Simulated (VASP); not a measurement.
# CdSe (P6_3mc) in VASP: single point with PBE

Aim: the single point of CdSe with PBE.

Everything below comes from runs of VASP 6.6.1. Logs are shortened: lines on timing, memory, paths and dates and some standing lists are left out, and cuts for length are marked.

**Experimental background.**

From a printed reference work, data compilation, for a bulk crystal of CdSe at 2 K: band gap 1.841 eV.

The runs below are set against these values where they give the same quantity.

## Step 1: The cell of the first run

Symmetry: P6_3mc, No. 186, hexagonal system. Conventional cell: a = 4.389 Å, b = 4.389 Å, c = 7.156 Å, α = 90.00°, β = 90.00°, γ = 120.00°. Cd (site symmetry 3m) has 4 Se at 2.68 to 2.70 Å within 3.5 Å. Se (site symmetry 3m) has 4 Cd at 2.68 to 2.70 Å within 3.5 Å.

## Step 2: Single point, PBE

Input file INCAR:

```
PREC = Accurate ; ENCUT = 500
EDIFF = 1E-6 ; ISMEAR = 0
SIGMA = 0.1 ; LREAL = False
LASPH = True ; NELM = 120
ALGO = Normal ; ISIF = 2
LWAVE = False ; LCHARG = False
GGA = PE ; NBANDS = 26
GGA_COMPAT = False
```

Input file KPOINTS:

```
Automatic mesh
0
Gamma
  6 6 4
```

Input file POSCAR:

```
CdSe
1.0
    4.3890833238      0.0000000000      0.0000000000
   -2.1945416619      3.8010576577      0.0000000000
    0.0000000000      0.0000000000      7.1564095478
Cd Se
2 2
Direct
    0.3333333333      0.6666666667      0.0041542101
    0.6666666667      0.3333333333      0.5041542101
    0.3333333333      0.6666666667      0.3808457899
    0.6666666667      0.3333333333      0.8808457899
```

Potentials or basis: VASP PAW PBE potentials, release 64 (Cd, Se).

On the command line:

```console
> cat potpaw_PBE.64/Cd/POTCAR potpaw_PBE.64/Se/POTCAR > POTCAR
> mpirun -np 1 vasp_std > vasp.out
```

OUTCAR:

```text
PREC = Accurate
   ENCUT = 500
   EDIFF = 1E-6
   ISMEAR = 0
   LREAL = False
   LASPH = True
   NELM = 120
   ISIF = 2
   GGA = PE

 ion  position               nearest neighbor table
   1  0.333  0.667  0.004-   4 2.68   4 2.68   4 2.68   3 2.70
   2  0.667  0.333  0.504-   3 2.68   3 2.68   3 2.68   4 2.70
   3  0.333  0.667  0.381-   2 2.68   2 2.68   2 2.68   1 2.70
   4  0.667  0.333  0.881-   1 2.68   1 2.68   1 2.68   2 2.70

  LATTYP: Found a hexagonal cell.
 ALAT       =     4.3890833238
 C/A-ratio  =     1.6305020935

  Lattice vectors:

 A1 = (   4.3890833238,   0.0000000000,   0.0000000000)
 A2 = (  -2.1945416619,   3.8010576577,   0.0000000000)
 A3 = (   0.0000000000,   0.0000000000,   7.1564095478)

Analysis of symmetry for initial positions (statically):
=====================================================================
 Subroutine PRICEL returns:
 Original cell was already a primitive cell.

 Routine SETGRP: Setting up the symmetry group for a
 hexagonal supercell.

 Subroutine GETGRP returns: Found 12 space group operations
 (whereof  6 operations were pure point group operations)
 out of a pool of 24 trial point group operations.

The static configuration has the point symmetry C_3v.
 The point group associated with its full space group is C_6v.

Analysis of symmetry for dynamics (positions and initial velocities):
=====================================================================
 Subroutine PRICEL returns:
 Original cell was already a primitive cell.

 Routine SETGRP: Setting up the symmetry group for a
 hexagonal supercell.

 Subroutine GETGRP returns: Found 12 space group operations
 (whereof  6 operations were pure point group operations)
 out of a pool of 24 trial point group operations.

The dynamic configuration has the point symmetry C_3v.
 The point group associated with its full space group is C_6v.

 Subroutine INISYM returns: Found 12 space group operations
 (whereof  6 operations are pure point group operations),
 and found     1 'primitive' translations

----------------------------------------------------------------------------------------

                                     Primitive cell

  volume of cell :     119.3915

  direct lattice vectors                    reciprocal lattice vectors
     4.389083324  0.000000000  0.000000000     0.227838008  0.131542335  0.000000000
    -2.194541662  3.801057658  0.000000000     0.000000000  0.263084670  0.000000000
     0.000000000  0.000000000  7.156409548     0.000000000  0.000000000  0.139734876
[... 84 lines left out ...]
   EDIFF  = 0.1E-05   stopping-criterion for ELM
   LREAL  =      F    real-space projection
   EDIFFG = 0.1E-04   stopping-criterion for IOM
   NSW    =      0    number of steps for IOM
   IBRION =     -1    ionic relax: 0-MD 1-quasi-New 2-CG
   NFREE  =      0    steps in history (QN), initial steepest desc. (CG)
   ISIF   =      2    stress and relaxation
   ISYM   =      2    0-nonsym 1-usesym 2-fastsym
   POTIM  = 0.5000    time-step for ionic-motion
   TEBEG  =    0.0;   TEEND  =   0.0 temperature during run
   PSTRESS=    0.0 pullay stress
   NELECT =      36.0000    total number of electrons
   NUPDOWN=      -1.0000    fix difference up-down
   EMIN   =  10.00;   EMAX   =-10.00  energy-range for DOS
   EFERMI =   0.00;   METHOD = LEGACY
   ISMEAR =     0;   SIGMA  =   0.10  broadening in eV -4-tet -1-fermi 0-gaus
   EFERMI_NEDOS =   21; number of points for ismear=-14 and -15
   IALGO  =     38    algorithm
   IMIX   =      4    mixing-type and parameters
     AMIX     =   0.40;   BMIX     =  1.00
     AMIX_MAG =   1.60;   BMIX_MAG =  1.00
  volume/ion in A,a.u.               =      29.85       201.42
  Fermi-wavevector in a.u.,A,eV,Ry     =   1.097786  2.074515 16.396856  1.205135
  Thomas-Fermi vector in A             =   2.234153
   LORBIT       =      0    0 simple, 1 ext, 2 COOP (PROOUT), +10 PAW based schemes
   GGA     = PE    functional components
   LHFCALC =     F    Hartree Fock is set to
   AEXX    =    0.0000 exact exchange contribution
   IVDW    =     0    specifies the selected vdW correction
   LEPSILON=     F    determine dielectric tensor
   LRPA    =     F    only Hartree local field effects (RPA)
 non-spin polarized calculation
 Gauss-broadening in eV      SIGMA  =   0.10
  energy-cutoff  :      500.00
  volume of cell :      119.39
 maximum number of plane-waves:      3042
   NGX = 17   NGY = 17   NGZ = 27

 number of electron      35.9999997 magnetization

 Free energy of the ion-electron system (eV)
  ---------------------------------------------------
  ext. energy  EPLUGINS =         0.00000000
  ---------------------------------------------------
  free energy    TOTEN  =       -10.99108045 eV

  energy without entropy =      -10.99107962  energy(sigma->0) =      -10.99108003

 E-fermi :   0.7677     XC(G=0):  -8.6116

 val. band max:        0.4923303433   @ k =   0.0000   0.0000   0.0000
 cond. band min:       1.0298572203   @ k =   0.0000   0.0000   0.0000
 fundamental gap:      0.5375268770
 Fermi energy:         0.7676950031

 k-point     1 :       0.0000    0.0000    0.0000
  band No.  band energies     occupation
      1     -11.7898      2.00000
      2     -11.4633      2.00000
      3      -7.2522      2.00000
      4      -7.2515      2.00000
      5      -7.2515      2.00000
      6      -7.1951      2.00000
[... 598 lines left out ...]
     25       9.0595      0.00000
     26       9.0595      0.00000

------------------------ aborting loop because EDIFF is reached ----------------------------------------

  FORCE on cell =-STRESS in cart. coord.  units (eV):
  Direction    XX          YY          ZZ          XY          YZ          ZX
  --------------------------------------------------------------------------------------
  -------------------------------------------------------------------------------------
  Total        0.1044922      0.1044922      0.0339298      0.0000000      0.0000000      0.0000000
  in kB        1.4022361      1.4022361      0.4553216      0.0000000      0.0000000      0.0000000
  external PRESSURE =       1.0865979 kB  Pullay stress =       0.0000000 kB

 VOLUME and BASIS-vectors are now :
 -----------------------------------------------------------------------------
  energy-cutoff  :      500.00
  volume of cell :      119.39
      direct lattice vectors                 reciprocal lattice vectors
     4.389083324  0.000000000  0.000000000     0.227838008  0.131542335  0.000000000
    -2.194541662  3.801057658  0.000000000     0.000000000  0.263084670  0.000000000
     0.000000000  0.000000000  7.156409548     0.000000000  0.000000000  0.139734876

 POSITION                                       TOTAL-FORCE (eV/Angst)
 -----------------------------------------------------------------------------------
     -0.00000      2.53404      0.02973         0.000000     -0.000000      0.021768
      2.19454      1.26702      3.60793        -0.000000     -0.000000      0.021768
     -0.00000      2.53404      2.72549         0.000000     -0.000000     -0.021768
      2.19454      1.26702      6.30369        -0.000000      0.000000     -0.021768
 -----------------------------------------------------------------------------------
    total drift:                               -0.000000     -0.000000      0.000190

  FREE ENERGIE OF THE ION-ELECTRON SYSTEM (eV)
  ---------------------------------------------------
  free  energy   TOTEN  =       -10.9910804492 eV

  energy  without entropy=      -10.9910796167  energy(sigma->0) =      -10.99108003
```

OSZICAR:

```text
N       E                     dE             d eps       ncg     rms          rms(c)
DAV:   1     0.231764812914E+03    0.23176E+03   -0.16632E+04  1092   0.120E+03
DAV:   2     0.424869100128E+00   -0.23134E+03   -0.22467E+03  1212   0.302E+02
DAV:   3    -0.116720572903E+02   -0.12097E+02   -0.12033E+02  1302   0.685E+01
DAV:   4    -0.117627916899E+02   -0.90734E-01   -0.90686E-01  1216   0.581E+00
DAV:   5    -0.117633592110E+02   -0.56752E-03   -0.56750E-03  1250   0.436E-01    0.777E+00
DAV:   6    -0.110226670948E+02    0.74069E+00   -0.12757E+00  1238   0.105E+01    0.626E+00
DAV:   7    -0.109905862545E+02    0.32081E-01   -0.47186E-01  1144   0.345E+00    0.258E+00
DAV:   8    -0.109907108048E+02   -0.12455E-03   -0.41575E-02  1138   0.200E+00    0.359E-01
DAV:   9    -0.109908012999E+02   -0.90495E-04   -0.61707E-03  1198   0.861E-01    0.885E-02
DAV:  10    -0.109909955029E+02   -0.19420E-03   -0.75220E-04  1152   0.284E-01    0.702E-02
DAV:  11    -0.109910898241E+02   -0.94321E-04   -0.23395E-04  1134   0.847E-02    0.262E-02
DAV:  12    -0.109910784264E+02    0.11398E-04   -0.34173E-05  1192   0.563E-02    0.819E-03
DAV:  13    -0.109910805296E+02   -0.21032E-05   -0.12125E-05  1136   0.151E-02    0.893E-03
DAV:  14    -0.109910804492E+02    0.80396E-07   -0.69368E-07   830   0.455E-03
   1 F= -.10991080E+02 E0= -.10991080E+02  d E =-.832497E-06
```

Run time: 64 s. Hardware: 1 thread of Intel Xeon (Emerald Rapids), shared host; peak memory 0.24 GiB.

Results:

| Quantity | Value |
| --- | --- |
| Free energy | -10.9911 eV |
| Pressure | 0.1 GPa |
| Largest force | 0.022 eV/Å |
| Band gap on the k mesh | 0.54 eV |

Forces in eV/Å, atoms in the order of the input:
```
Cd   0.000  0.000  0.022
Cd   0.000  0.000  0.022
Se   0.000  0.000 -0.022
Se   0.000  0.000 -0.022
```

Stress tensor (GPa, compression positive):
```
0.14 0.00 0.00
0.00 0.14 0.00
0.00 0.00 0.05
```

Caveat: semilocal functionals underestimate gaps, and a narrow one can read as zero.

## Step 3: How close it comes

Step 2. Against the measured gap of CdSe, 1.841 eV (2 K; a printed reference work, data compilation), the calculated 0.54 eV is off by -1.30 eV. So large a miss can be the level of theory's own, or it may mean another phase, state or a wrong row. Spin-orbit coupling on Cd, Se is left out. The value is that of PBE, without temperature or zero-point motion. Semilocal functionals fall short of measured gaps as a rule.
